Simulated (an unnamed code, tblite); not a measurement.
# Ca3PbO with GFN2-xTB from a Python script

These are simulated results from tblite 0.8.0, not measurements. The cell was built from a prototype and was relaxed with r2SCAN in plane waves (unnamed code). It may be hypothetical. All runs are without spin polarisation.

The symmetry is Pm-3m (No. 221, cubic); conventional cell a = 4.837 Å, 22.64 Å³ an atom. Pb has 12 Ca at 3.42 Å; O has 6 Ca at 2.42 Å; Ca has 2 O at 2.42 Å and 4 Pb at 3.42 Å.

tblite solves periodic systems at the zone centre alone, so the script builds a cluster of 2×2×2 conventional cells (40 atoms), which folds in a coarse mesh of k points.

The script, run.py:

```python
import json
from ase import Atoms
from ase.build import make_supercell
from ase.units import Bohr, GPa, Hartree
from tblite.interface import Calculator

atoms = Atoms(['Pb', 'O', 'Ca', 'Ca', 'Ca'],
              cell=[[4.837273, -0.0, 0.0], [-0.0, 4.837273, 0.0], [0.0, 0.0, 4.837273]],
              scaled_positions=[[-0.0, 0.0, 0.0], [0.5, 0.5, 0.5], [0.5, 0.5, -0.0], [0.5, 0.0, 0.5], [0.0, 0.5, 0.5]],
              pbc=True)
cluster = make_supercell(atoms, [[2, 0, 0], [0, 2, 0], [0, 0, 2]])
calc = Calculator('GFN2-xTB', cluster.numbers, cluster.positions / Bohr, lattice=cluster.cell[:] / Bohr, periodic=cluster.pbc)
calc.set('temperature', 0.02 / Hartree)
calc.set('max-iter', 150)
res = calc.singlepoint()
levels = res.get('orbital-energies') * Hartree
nv = round(res.get('orbital-occupations').sum() / 2)
cells = len(cluster) // len(atoms)
out = {'energy_per_cell': res.get('energy') * Hartree / cells, 'homo': levels[nv - 1], 'lumo': levels[nv],
       'stress': (-res.get('virial') * Hartree / cluster.get_volume() / GPa).tolist(), 'charges': res.get('charges')[:len(atoms)].tolist(), 'electrons': 2 * nv / cells}
json.dump(out, open('results.json', 'w'))
for key, value in out.items():
    print(key, value)
```

Command: `python run.py`.

What it printed:

```
------------------------------------------------------------
  cycle        total energy    energy error   density error
------------------------------------------------------------
      1     -52.25425455033  -5.2341835E+01   6.2277990E-01
      2     -61.69004598382  -9.4357914E+00   5.3124868E-01
      3     -62.75149783521  -1.0614519E+00   2.7978032E-01
      4     -62.65681286941   9.4684966E-02   4.5842439E-01
      5     -62.72071214531  -6.3899276E-02   4.0939648E-01
      6     -62.67497375816   4.5738387E-02   4.1725874E-01
      7     -62.33202754469   3.4294621E-01   5.9002858E-01
      8     -62.56175242882  -2.2972488E-01   5.4532208E-01
      9     -61.34504619805   1.2167062E+00   6.5524253E-01
     10     -61.33552095360   9.5252444E-03   6.3627880E-01
     11     -61.31362466243   2.1896291E-02   6.4020414E-01
     12     -61.30762654786   5.9981146E-03   6.3986303E-01
     13     -61.49703069974  -1.8940415E-01   4.9976126E-01
     14     -62.85655651338  -1.3595258E+00   1.5328646E-01
     15     -62.70415033834   1.5240618E-01   1.0273461E-01
     16     -62.80722616612  -1.0307583E-01   1.6260509E-01
     17     -62.89442961539  -8.7203449E-02   4.8076975E-01
     18     -62.89300289488   1.4267205E-03   3.7458460E-01
     19     -62.87082237933   2.2180516E-02   3.2579167E-01
     20     -62.88645799731  -1.5635618E-02   2.7452329E-01
     21     -62.89202641950  -5.5684222E-03   2.2613949E-01
     22     -62.90087137952  -8.8449600E-03   1.6651136E-01
     23     -62.90601483638  -5.1434569E-03   1.2725316E-01
     24     -62.91143205873  -5.4172224E-03   1.0266010E-01
     25     -62.92717157650  -1.5739518E-02   5.2841116E-02
     26     -62.90732870263   1.9842874E-02   1.9071562E-01
     27     -62.91284959928  -5.5208967E-03   1.4904713E-01
     28     -62.91082724073   2.0223586E-03   1.5534744E-01
     29     -62.91437218877  -3.5449480E-03   1.6035184E-01
     30     -62.91674482854  -2.3726398E-03   1.4568864E-01
     31     -62.91395601518   2.7888134E-03   1.4630333E-01
     32     -62.93289451141  -1.8938496E-02   6.1266082E-02
     33     -62.93343898541  -5.4447400E-04   5.8196458E-02
     34     -62.82942089780   1.0401809E-01   3.0345999E-01
     35     -62.91089452820  -8.1473630E-02   1.5973330E-01
     36     -62.91121529716  -3.2076896E-04   1.5484692E-01
     37     -62.93181524104  -2.0599944E-02   9.4010256E-02
     38     -62.93788905664  -6.0738156E-03   5.5805064E-02
     39     -62.93902254788  -1.1334912E-03   1.6297969E-02
     40     -62.93560976407   3.4127838E-03   5.2917304E-02
     41     -62.93849433174  -2.8845677E-03   2.9475912E-02
     42     -62.93795310867   5.4122307E-04   3.4067457E-02
     43     -62.92903241405   8.9206946E-03   9.5611471E-02
     44     -62.93445641725  -5.4240032E-03   6.0985194E-02
     45     -62.93008400630   4.3724109E-03   8.7267821E-02
     46     -62.93938227067  -9.2982644E-03   2.3932056E-02
     47     -62.93646796529   2.9143054E-03   5.2025817E-02
     48     -62.93828853288  -1.8205676E-03   3.5721458E-02
     49     -62.93984741436  -1.5588815E-03   8.8355377E-03
     50     -62.93949931448   3.4809987E-04   2.1654598E-02
[... 1 lines left out ...]
     52     -62.93872782069  -1.3360439E-03   3.0161417E-02
     53     -62.93938284003  -6.5501934E-04   2.0934885E-02
     54     -62.93931984506   6.2994966E-05   2.1555211E-02
     55     -62.93928098315   3.8861917E-05   2.5081555E-02
     56     -62.93964658075  -3.6559760E-04   1.5320468E-02
     57     -62.93866238347   9.8419728E-04   3.2292025E-02
     58     -62.93992504154  -1.2626581E-03   8.6485540E-03
     59     -62.94000382433  -7.8782782E-05   4.3153905E-03
     60     -62.94002753551  -2.3711185E-05   1.4225948E-03
     61     -62.93994609723   8.1438280E-05   8.2159883E-03
     62     -62.94000732511  -6.1227880E-05   3.8095981E-03
     63     -62.93999815304   9.1720659E-06   4.6417178E-03
     64     -62.94000294322  -4.7901789E-06   4.9924546E-03
     65     -62.94001431173  -1.1368511E-05   3.9188367E-03
     66     -62.93999275652   2.1555211E-05   5.6571139E-03
     67     -62.94001652071  -2.3764185E-05   3.3905577E-03
     68     -62.94002659559  -1.0074882E-05   1.6603647E-03
     69     -62.93994307612   8.3519468E-05   7.9468995E-03
     70     -62.94001271076  -6.9634639E-05   4.0724527E-03
     71     -62.94001775920  -5.0484416E-06   3.4330453E-03
     72     -62.93995792570   5.9833501E-05   7.2574594E-03
     73     -62.94002939088  -7.1465174E-05   1.5357905E-03
     74     -62.94001589326   1.3497612E-05   3.8223639E-03
     75     -62.93985985288   1.5604039E-04   1.1877564E-02
     76     -62.93990841429  -4.8561417E-05   9.4854420E-03
     77     -62.93978400150   1.2441280E-04   1.4111138E-02
     78     -62.93992493562  -1.4093412E-04   8.8049677E-03
     79     -62.94000442062  -7.9485003E-05   4.9289498E-03
     80     -62.94001307684  -8.6562185E-06   4.1539283E-03
     81     -62.93998379996   2.9276878E-05   6.3505563E-03
     82     -62.93990577302   7.8026942E-05   9.6094531E-03
     83     -62.94002529115  -1.1951814E-04   2.3797700E-03
     84     -62.94002482228   4.6886998E-07   2.4603227E-03
     85     -62.94002916448  -4.3421951E-06   1.6654339E-03
     86     -62.94002252848   6.6360015E-06   2.7794501E-03
     87     -62.94003198956  -9.4610824E-06   2.4380226E-04
     88     -62.94002497145   7.0181111E-06   2.1913129E-03
     89     -62.94002687290  -1.9014518E-06   2.1543488E-03
     90     -62.94003209473  -5.2218307E-06   5.5044738E-04
     91     -62.94003142582   6.6890918E-07   9.3703164E-04
     92     -62.94003069002   7.3580405E-07   1.0358533E-03
     93     -62.94003003561   6.5440877E-07   1.4083887E-03
     94     -62.94003179917  -1.7635640E-06   7.3403092E-04
     95     -62.94003210898  -3.0980468E-07   5.4116712E-04
     96     -62.94003210999  -1.0156924E-09   5.4036336E-04
     97     -62.94003238240  -2.7240331E-07   2.3747126E-04
     98     -62.94003156242   8.1997741E-07   8.4695473E-04
     99     -62.94003222226  -6.5984390E-07   4.4475511E-04
    100     -62.94003226127  -3.9010203E-08   4.0201555E-04
    101     -62.94003227357  -1.2300987E-08   3.8620472E-04
    102     -62.94003218882   8.4755250E-08   4.7237652E-04
    103     -62.94003223200  -4.3175831E-08   4.2972852E-04
    104     -62.94003215548   7.6516379E-08   4.9493347E-04
    105     -62.94003236077  -2.0528667E-07   2.8379363E-04
    106     -62.94003228311   7.7656331E-08   3.7824165E-04
    107     -62.94003237526  -9.2149982E-08   2.6690754E-04
    108     -62.94003241126  -3.5998859E-08   2.0643426E-04
    109     -62.94003235340   5.7862302E-08   2.9253074E-04
    110     -62.94003240287  -4.9478658E-08   2.2090814E-04
    111     -62.94003245163  -4.8758729E-08   1.0727735E-04
    112     -62.94003241335   3.8282664E-08   1.8660320E-04
    113     -62.94003244895  -3.5595392E-08   1.1881873E-04
    114     -62.94003245835  -9.4056603E-09   9.4723648E-05
    115     -62.94003245909  -7.4213347E-10   9.4845360E-05
    116     -62.94003245759   1.5057040E-09   1.0082536E-04
    117     -62.94003246261  -5.0258748E-09   8.1391612E-05
    118     -62.94003246550  -2.8876741E-09   6.4790749E-05
    119     -62.94003246568  -1.8100366E-10   6.5333439E-05
    120     -62.94003246572  -3.3296033E-11   6.5335600E-05
    121     -62.94003246830  -2.5810323E-09   5.6258447E-05
    122     -62.94003246919  -8.9656993E-10   5.1411387E-05
    123     -62.94003246835   8.4411766E-10   5.5969128E-05
    124     -62.94003242687   4.1481400E-08   1.8682321E-04
    125     -62.94003244457  -1.7699335E-08   1.4478593E-04
    126     -62.94003244220   2.3645370E-09   1.4108725E-04
    127     -62.94003244047   1.7339659E-09   1.4005391E-04
    128     -62.94003246885  -2.8381535E-08   5.0791314E-05
    129     -62.94003246874   1.1145573E-10   5.0775136E-05
    130     -62.94003247338  -4.6422102E-09   2.3725511E-05
    131     -62.94003246810   5.2774780E-09   7.2491738E-05
    132     -62.94003246821  -1.0877699E-10   7.2601352E-05
    133     -62.94003246695   1.2641195E-09   8.0062204E-05
    134     -62.94003247164  -4.6883812E-09   4.9894692E-05
    135     -62.94003247121   4.3052495E-10   5.2847893E-05
    136     -62.94003247205  -8.4563823E-10   4.3828870E-05
    137     -62.94003247404  -1.9908981E-09   2.0301232E-05
    138     -62.94003247406  -2.1010749E-11   1.9891083E-05
------------------------------------------------------------

energy_per_cell -214.08569000474466
homo -9.096728060027894
lumo -9.09672789584894
stress [[-3.439402514847279, -3.246793824583141e-06, -3.2471300334803314e-06], [-3.2467938245730364e-06, -3.4394241215094623, -3.2471253903819765e-06], [-3.247130033472558e-06, -3.2471253903636175e-06
charges [-0.8189101961160392, -0.7179688313070551, 0.5123089112714885, 0.5123064892498899, 0.5123076172952119]
electrons 16.0
```

The cycle table is in hartree for the whole cluster, and the lines after it are in eV (the energy for one cell). The printed stress is in GPa and positive in compression, and the pressure is its mean diagonal.

GFN2-xTB gives no gap at the points read. On the same cell, plane-wave PBE (unnamed code, 6×6×6 k points and the special points) gives no gap (an overlap of 0.07 eV at the points read) and r2SCAN a gap of 0.19 eV; on shared hosts these took about 2.8 and 6.3 core-seconds on the 5-atom cell. Spin-orbit coupling, left out in all these runs, can cut or reorder the gap by tenths of an eV, up to about 1 eV with Pb or Bi.

The same script was run on cells scaled at fixed shape and fractional coordinates:

| volume (Å³/atom) | energy (meV/atom) | pressure (GPa, positive in compression) | gap (eV) |
| --- | --- | --- | --- |
| 19.92 | -19.5 | 1.31 | 0.00 |
| 21.28 | -19.6 | -1.22 | 0.00 |
| 22.64 | 0.0 | -3.44 | 0.00 |
| 24.00 | 36.7 | -5.14 | 0.00 |
| 25.35 | 85.4 | -6.27 | 0.00 |

A Birch-Murnaghan fit puts the minimum at 20.61 Å³/atom, 9.0 % below the given cell, with a bulk modulus of 40.7 GPa at fixed shape.

xTB was fitted mostly to molecules, and a small cluster samples few k points, so gaps, pressures and kinks along a curve can be far from a solid's.

Spin-orbit coupling is left out; in compounds of Pb, Bi, Tl or Hg it can lower a gap by up to about 1 eV, split its edges or invert the bands.
